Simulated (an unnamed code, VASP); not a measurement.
## Mg2ZnO3 in VASP and in the unnamed code

The input INCAR:

```
SYSTEM = Mg2ZnO3
  ALGO = Normal
  EDIFF = 1E-6
  ENCUT = 520
  GGA = PE
  ISIF = 2
  ISMEAR = 0
  LASPH = .TRUE.
  LCHARG = .TRUE.
  LELF = .TRUE.
  LREAL = .FALSE.
  LVHAR = .TRUE.
  LWAVE = .FALSE.
  NBANDS = 26
  NELM = 100
  PREC = Accurate
  SIGMA = 0.1
```

File KPOINTS:

```
k-points
0
G
  6 6 4
  0 0 0
```

File POSCAR:

```
Mg2ZnO3
1.0
    3.9473909300      0.0000000000      0.0000000000
   -1.9736954600      3.4185408200      0.0000000000
    0.0000000000      0.0000000000      6.8334600900
Mg Zn O
2 1 3
Direct
    0.3333333300      0.6666666700      0.5000000000
    0.6666666700      0.3333333300      0.5000000000
    0.0000000000      0.0000000000      0.0000000000
    0.0000000000      0.0000000000      0.5000000000
    0.3333333300      0.6666666700      0.0000000000
    0.6666666700      0.3333333300      0.0000000000
```

Input for the unnamed code:

```yaml
crystal:
  lattice:
    - [3.94739093, 0.0, 0.0]
    - [-1.97369546, 3.41854082, 0.0]
    - [0.0, 0.0, 6.83346009]
  atoms:
    - { symbol: Mg, position: [0.33333333, 0.66666667, 0.5] }
    - { symbol: Mg, position: [0.66666667, 0.33333333, 0.5] }
    - { symbol: Zn, position: [0.0, 0.0, 0.0] }
    - { symbol: O, position: [0.0, 0.0, 0.5] }
    - { symbol: O, position: [0.33333333, 0.66666667, 0.0] }
    - { symbol: O, position: [0.66666667, 0.33333333, 0.0] }
basis:
  ecutwfc: 420
kpoints:
  mp_grid: { grid: [6, 6, 4] }
hamiltonian:
  xc: pbe
scf:
  occupations: { method: gaussian, width: 0.1 }
  lower_state_search: "off"
output:
  forces: true
  stress: true
  eigenvalues: true
```

Alike in both runs: task single point; functional PBE; k mesh 6 × 6 × 4; occupations gaussian, width 0.1 eV; no spin polarisation.

```csv
,VASP,unnamed code
version,VASP 6.6.1,unnamed code
potentials or method,"VASP PAW PBE potentials, release 64 (Mg, Zn, O)","scalar-relativistic, plane waves, PAW"
plane-wave cutoff (eV),520,420
valence electrons in the cell,34,50
```

The unnamed code gave:

* gap on the k mesh at the Fermi level (eV): none
* pressure (GPa): 1.0
* largest component of the traceless stress (GPa): 11.12

**Question.** Estimate VASP's values.

**Answer.** gap on the k mesh at the Fermi level (eV): none; pressure (GPa): 0.9; largest component of the traceless stress (GPa): 11.19.

A gap of «none» marks a metal or a gap that the smearing closes. The functional is the same, so the differences come from potentials, cutoffs and numerics. The two sets of potentials don't hold the same shells in valence.

Run times:

|  | VASP | unnamed code |
| --- | --- | --- |
| wall time | not given | 4.8 s |
| run on | 1 core | 1 thread |
| processor | Intel Xeon Platinum 8259CL (Skylake/Cascade Lake) | Intel Xeon at 2.7 GHz |
| launch command | `mpirun -np 1 vasp_std > vasp.out` | `dft run input.yaml --threads 1 --pin off --max-ram 2560MiB --backend cpu --events-out ev --progress --plain --runs-dir out` |

Each time is that of a single run on a shared host, so it is rough. A run may also have computed things that aren't shown. The unnamed code was a development build. These times show the scale of the cost.
